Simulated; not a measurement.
This is a single-point calculation with the program on SnS built on the rocksalt prototype; the level of theory is PBE. The cell was relaxed with r2SCAN and then strained (epitaxial -3.0 % in the xy plane, free normal strain +0.67 %), with the atoms relaxed again with r2SCAN; k points keep the names of the unstrained zone.

Input file:
```yaml
crystal:
  lattice:
    - [0.0, 2.8164582637, 2.9230348706]
    - [2.8164582637, 0.0, 2.9230348706]
    - [2.8164582637, 2.8164582637, 0.0]
  atoms:
    - { symbol: Sn, position: [0.0, 0.0, 0.0] }
    - { symbol: S, position: [0.5, 0.5, 0.5] }
kpoints:
  mp_grid: { grid: [8, 8, 8] }
  band_path:
    path:
      - [0.0, 0.0, 0.0]
      - [0.5, 0.0, 0.5]
      - [0.625, 0.25, 0.625]
      - [0.375, 0.375, 0.75]
      - [0.5, 0.5, 0.5]
      - [0.5, 0.25, 0.75]
      - [0.5, 0.475, 0.525]
      - [-0.070882, -0.064535, 0.474243]
      - [-0.049561, 0.023031, 0.4729]
    npoints: 1
hamiltonian:
  xc: pbe
scf:
  occupations: { method: fermi_dirac, width: 0.02 }
  n_extra_bands: 4
output:
  forces: true
  stress: true
  eigenvalues: true
```

Command: `dft run input.yaml --threads 2 --pin off --max-ram 20275MiB --backend cpu --events-out ev --progress --plain --runs-dir out`. It took 1.1 s on 2 threads of AMD EPYC 7R13 Processor (Zen 3), on a shared host, load about 2.4 per core; peak host memory 0.54 GiB.

Main lines of the log:
```
Pseudopotential: Sn, paw, valence charge 14, recommended cutoff 420 eV (normal)
Pseudopotential: S, paw, valence charge 6, recommended cutoff 420 eV (normal)
Functional definition: PBE
Crystal: 2 atoms, lattice volume = 46.374 Å³
Basis set: ecut = 420 eV, 909 PW (Γ)
Bands: 14, of which v1, the nominal top of the filled ones, is band 10 counted from 1 (9 counted from 0)
Symmetry: 16 space group operations
Space group: I4/mmm (ITA 139)
k-points: 59 of 512
preconditioner: auto → none  [σ=0.020 eV  ℏωp=24.4 eV]
SCF 1 converged in 6 iterations: F = -6927.034010 eV  dr2 = 2.50e-8
NSCF: frozen V_eff on 9 k-points
SCF converged after 6 iterations
Free energy (F): -6927.034010 eV
Fermi energy:    9.706067 eV
--- Stress (GPa, compression-positive) ---
        6.693829       0.000000       0.000000
        0.000000       6.693829       0.000000
        0.000000       0.000000       1.145107
  P = ⅓ Tr σ = 4.8443 GPa (48.443 kbar)
--- Band table (eV; the first three rows and the last of 59) ---
  k-point 0: bands = […, -12.2287, -5.0167, 4.7791, 6.5113, 6.5113, 6.8374, 13.8777, 14.7765, 14.7765, 15.0525]
  k-point 1: bands = […, -12.2299, -4.8800, 3.8785, 6.5495, 6.7256, 7.3896, 12.8992, 13.5632, 13.7213, 15.5322]
  k-point 2: bands = […, -12.2268, -4.5048, 2.4884, 6.6619, 6.7530, 8.3752, 11.5617, 12.1737, 12.3139, 15.8525]
  k-point 58: bands = […, -12.2155, -3.5130, 3.2100, 3.6936, 5.2073, 5.2073, 12.3118, 14.9057, 15.3125, 15.3125]
```

The rows of the band table are 0: (0, 0, 0) = Γ, 1: (0, 0, 1/8), 2: (0, 0, 1/4), 58: (-1/2, -1/2, 0) = X.

The file bands.tsv (bands near the Fermi energy, numbered from 0, rounded):
```tsv
# k_distance	band_5	band_6	band_7	band_8	band_9	band_10	band_11	band_12	band_13
# fermi_ev = 9.706067
# [0, 0, 0] at k_distance = 0.000000
# [0.5, 0, 0.5] at k_distance = 1.115441
# [0.625, 0.25, 0.625] at k_distance = 1.502686
# [0.375, 0.375, 0.75] at k_distance = 2.181664
# [0.5, 0.5, 0.5] at k_distance = 2.848229
# [0.5, 0.25, 0.75] at k_distance = 3.622719
# [0.5, 0.475, 0.525] at k_distance = 4.319761
# [-0.070882, -0.064535, 0.474243] at k_distance = 5.462534
# [-0.049561, 0.023031, 0.4729] at k_distance = 5.620522
# levels_relative_to = fermi_ev
0.000	-14.723	-4.927	-3.195	-3.195	-2.869	4.172	5.070	5.070	5.346
1.115	-13.030	-6.572	-6.212	-4.794	-4.371	2.484	4.936	5.666	5.826
1.503	-13.067	-7.572	-6.136	-4.084	-3.044	2.714	3.625	4.974	5.345
2.182	-13.175	-7.640	-6.024	-3.986	-2.779	2.914	3.584	4.509	5.571
2.848	-13.493	-8.871	-2.891	-2.816	-0.351	0.585	1.011	1.215	8.144
3.623	-13.086	-7.493	-5.700	-5.610	-1.248	1.595	3.964	4.306	7.429
4.320	-13.484	-8.851	-3.021	-2.869	-0.214	0.189	1.183	1.536	8.060
5.463	-13.477	-8.819	-3.251	-2.870	-0.038	-0.037	1.310	1.768	7.953
5.621	-13.476	-8.812	-3.150	-2.938	-0.117	-0.117	1.185	2.025	7.869
```
In order the rows are Γ, X, U, K, L, W, (1/2, 0.475, 0.525), (-0.071, -0.065, 0.474), (-0.050, 0.023, 0.473).

PBE gives no gap: the lowest nominally empty band dips 0.08 eV below the top of the last filled one (its bottom at k = (-0.050, 0.023, 0.473), the top at k = (-0.071, -0.065, 0.474)), so the cell is a metal or semimetal at this level. Edges are sought over the mesh and the listed points. The mean pressure at these positions is +4.84 GPa, compression counted positive.

Values at 0 K without nuclear motion; spin polarisation is off, and the phase may be a hypothetical one.

Spin-orbit coupling is left out, which matters wherever the heavy atoms make up the band edges.

Where bands overlap, v1 and c1 are numbered by the electron count and aren't everywhere filled or empty.
